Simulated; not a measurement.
Elements on the sites of an ideal zinc blende lattice, at a guessed lattice constant:

```yaml
crystal:
  lattice:
    - [2.80477, 2.80477, 5.60954]
    - [-2.80477, -2.80477, 5.60954]
    - [8.41430, -5.60954, 2.80477]
  atoms:
    - { symbol: Si, position: [0.00000, 0.00000, 0.00000] }
    - { symbol: Cu, position: [0.20000, 0.00000, 0.60000] }
    - { symbol: Cu, position: [0.10000, 0.50000, 0.80000] }
    - { symbol: Zn, position: [0.60000, 0.00000, 0.80000] }
    - { symbol: Zn, position: [0.40000, 0.00000, 0.20000] }
    - { symbol: Zn, position: [0.30000, 0.50000, 0.40000] }
    - { symbol: Zn, position: [0.80000, 0.00000, 0.40000] }
    - { symbol: Zn, position: [0.70000, 0.50000, 0.60000] }
    - { symbol: Zn, position: [0.50000, 0.50000, 0.00000] }
    - { symbol: Zn, position: [0.90000, 0.50000, 0.20000] }
    - { symbol: Se, position: [0.57500, 0.87500, 0.60000] }
    - { symbol: Se, position: [0.47500, 0.37500, 0.80000] }
    - { symbol: Se, position: [0.97500, 0.87500, 0.80000] }
    - { symbol: Se, position: [0.37500, 0.87500, 0.00000] }
    - { symbol: Se, position: [0.77500, 0.87500, 0.20000] }
    - { symbol: Se, position: [0.67500, 0.37500, 0.40000] }
    - { symbol: Se, position: [0.17500, 0.87500, 0.40000] }
    - { symbol: Se, position: [0.07500, 0.37500, 0.60000] }
    - { symbol: Se, position: [0.87500, 0.37500, 0.00000] }
    - { symbol: Se, position: [0.27500, 0.37500, 0.20000] }
```

Cell and atoms were relaxed without symmetry on coarser meshes and computed once more. Computed with DFT PBE, scalar-relativistic, plane waves, PAW.

Plane waves to 420 eV, a k mesh through Γ of 5×5×4 on the computed 20-atom cell and Gaussian smearing (0.10 eV); no spin polarisation.

The relaxation ran on 2×2×2 (shifted) and then 4×3×2 k points with a smearing of 0.1 eV, from sites shaken by 0.02 Å.

Q: What does the relaxation give?

A: A volume of 23.08 Å³/atom and no gap on the mesh. It lies 0.55 eV/atom below the elements' standard states (static lattices, no corrections for gases). The atoms leave their sites by 0.11 Å (root mean square) and 0.17 Å at most, and the cell stretches by up to 0.4 % at fixed volume.

```xyz
20
Lattice="2.8594 2.8561 5.6715 -2.8526 -2.8550 5.6675 8.5581 -5.6994 2.8394" Properties=species:S:1:pos:R:3 pbc="T T T"
Si    8.5098   -5.6876   14.0949
Cu    5.7431   -2.9210    2.8701
Cu    5.7013   -5.6826    5.6837
Zn    8.4218   -2.8164    5.7335
Zn    2.8168   -0.0985    2.7568
Zn    2.9135   -2.9519    5.6634
Zn    5.7814   -0.0257    5.7708
Zn    5.7376   -2.8042    8.6369
Zn    8.5521   -5.6223    8.3526
Zn    2.9257    0.0829    8.4362
Se    4.2374   -4.2771    9.9153
Se    7.0426   -4.2634    7.0986
Se    7.2226   -4.2985   12.7634
Se    7.0265   -7.1790    9.8148
Se    1.3531   -1.3454    9.9165
Se    4.2666   -1.4416    7.1128
Se    1.5007   -4.3149    7.1479
Se    4.3567   -4.2944    4.2830
Se   10.0213   -4.1508    9.8589
Se    1.4453   -1.4381    4.2799
```

Cost: 2 runs of about 26 core-minutes in all (earlier runs that led there not counted), on Arm Neoverse V1 (shared hosts).